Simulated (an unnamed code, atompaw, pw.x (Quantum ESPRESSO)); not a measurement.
# C (Z = 6): does the PAW (atompaw) potential hold in the solid?

carbon (C), PAW, made with atompaw 4.2.0.5 (PBE, scalar-relativistic). Core [He], reference 2s1 2p3. Waves: 2s (bound): rc 2.40 bohr; 2s channel at -0.3 Ry: rc 1.20 bohr; 2p (bound): rc 2.40 bohr; 2p channel at 0.2 Ry: rc 2.40 bohr; 3d channel at 0.35 Ry: rc 2.30 bohr; 3d channel at 1.25 Ry: rc 2.40 bohr. Local part: bessel scheme, radius 2.25 bohr. Core correction: smooth core density matched at 1.60 bohr. Augmentation charge: besselshape compensation charge, radius 2.30 bohr; PAW radius 2.40 bohr; waves and projectors: custom rrkj vanderbiltortho.

Atomic tests: cutoffs needed: 12 Ry and 15 Ry (the cutoffs (Ry, on a coarse ladder) from which the occupation-weighted sum of valence levels, in a spherical-Bessel basis at the reference potential, stays within 10 and 1 mRy of its value at 400 Ry); ghost test: no extra level below or beside the all-electron valence levels (s, p, d, f tested) (spherical-Bessel basis up to 400 Ry, 20 bohr box); lowest eigenvalue of the overlap operator: 0.41 (s channel).

Crystal test: bcc C in pw.x 7.5, no spin, 18³ k-points, Fermi–Dirac smearing 0.01 Ry, cutoffs 40/400 Ry. The reference is all-electron LAPW (unnamed code) with the same functional, mesh and smearing; V0 and B0 come from Birch–Murnaghan fits to the pressures at five volumes. Errors are pseudo minus all-electron; Δ is the rms difference of the E(V) curves that follow from these fits, minima aligned, over ±6 % about the mean V0. Mesh and smearing are coarse, so the numbers serve the comparison and aren't converged zero-temperature values; the lattice is a test structure that the element need not adopt.

All-electron: a0 = 2.375 Å (V0 = 6.70 Å³/atom), B0 = 182.8 GPa.

**Question.** How far does the potential miss the all-electron equation of state?

**Answer.** mean pressure error (GPa): +8.83. The pressure does not cross zero within the volumes sampled, so no fit is given. The largest radius (2.40 bohr) exceeds half the bond length (1.93 bohr), so the spheres overlap, which is one possible source of error among others. This is a poor potential for the solid.

```tsv
V (Å³/atom)	P all-electron (GPa)	P pseudo (GPa)
6.226	15.56	27.00
6.390	9.46	19.35
6.554	4.10	12.71
6.718	-0.60	6.94
6.882	-4.71	1.96
```

**Question.** At the middle volume, how do free energy and pressure move when the wave cutoff is lowered (ecutrho held at 400 Ry)?

**Answer.**

```csv
cutoff (Ry),shift of F (meV/atom),shift of P (GPa)
18,+36.6,-1.73
24,+6.2,-0.27
32,+1.1,-0.05
```

Input at the middle volume:

```
&control
  calculation='scf', prefix='x', pseudo_dir='./', outdir='./tmp', tstress=.true., disk_io='none'
/
&system
  ibrav=0, nat=1, ntyp=1, ecutwfc=40, ecutrho=400, nbnd=9,
  occupations='smearing', smearing='fd', degauss=0.01
/
&electrons
  conv_thr=1e-09, mixing_beta=0.4, electron_maxstep=70
/
ATOMIC_SPECIES
C 1.0 C.UPF
CELL_PARAMETERS angstrom
  -1.17891406 1.17891406 1.17891406
  1.17891406 -1.17891406 1.17891406
  1.17891406 1.17891406 -1.17891406
ATOMIC_POSITIONS crystal
C 0.0000 0.0000 0.0000
K_POINTS automatic
18 18 18 0 0 0
```

```bash
pw.x < C.scf.in > C.scf.out
```

Lines of the output:

```
Message from routine setup:
     using ibrav=0 with symmetry is DISCOURAGED, use correct ibrav instead
     lattice parameter (alat)  =       3.8587  a.u.
     unit-cell volume          =      44.2286 (a.u.)^3
     number of electrons       =         4.00
     number of Kohn-Sham states=            9
     kinetic-energy cutoff     =      40.0000  Ry
     charge density cutoff     =     400.0000  Ry
     scf convergence threshold =      1.0E-09
     Exchange-correlation= SLA PW PBX PBC
     number of k points=   195  Fermi-Dirac smearing, width (Ry)=  0.0100
     iteration #  1     ecut=    40.00 Ry     beta= 0.40
     total energy              =     -18.13226222 Ry
     estimated scf accuracy    <       0.00180320 Ry
     iteration #  2     ecut=    40.00 Ry     beta= 0.40
     total energy              =     -18.12052250 Ry
     estimated scf accuracy    <       0.00100776 Ry
     iteration #  3     ecut=    40.00 Ry     beta= 0.40
     total energy              =     -18.12208885 Ry
     estimated scf accuracy    <       0.00021504 Ry
     iteration #  4     ecut=    40.00 Ry     beta= 0.40
     total energy              =     -18.12174651 Ry
     estimated scf accuracy    <       0.00000813 Ry
     iteration #  5     ecut=    40.00 Ry     beta= 0.40
     total energy              =     -18.12179256 Ry
     estimated scf accuracy    <       0.00000321 Ry
     iteration #  6     ecut=    40.00 Ry     beta= 0.40
     total energy              =     -18.12179348 Ry
     estimated scf accuracy    <          1.9E-09 Ry
     iteration #  7     ecut=    40.00 Ry     beta= 0.40
     the Fermi energy is    11.9870 ev
!    total energy              =     -18.12179349 Ry
     estimated scf accuracy    <          7.8E-10 Ry
     smearing contrib. (-TS)   =      -0.00154307 Ry
     convergence has been achieved in   7 iterations
          total   stress  (Ry/bohr**3)                   (kbar)     P=      127.15
     Message from routine punch:
     Nothing written, as per user request (disk_io='none')
```

The run at the middle volume (195 k-points, 7 iterations) took about 5.3 s on one core of a shared host (Intel(R) Xeon(R) Platinum 8488C, 192 threads, 744 GiB, load 79).
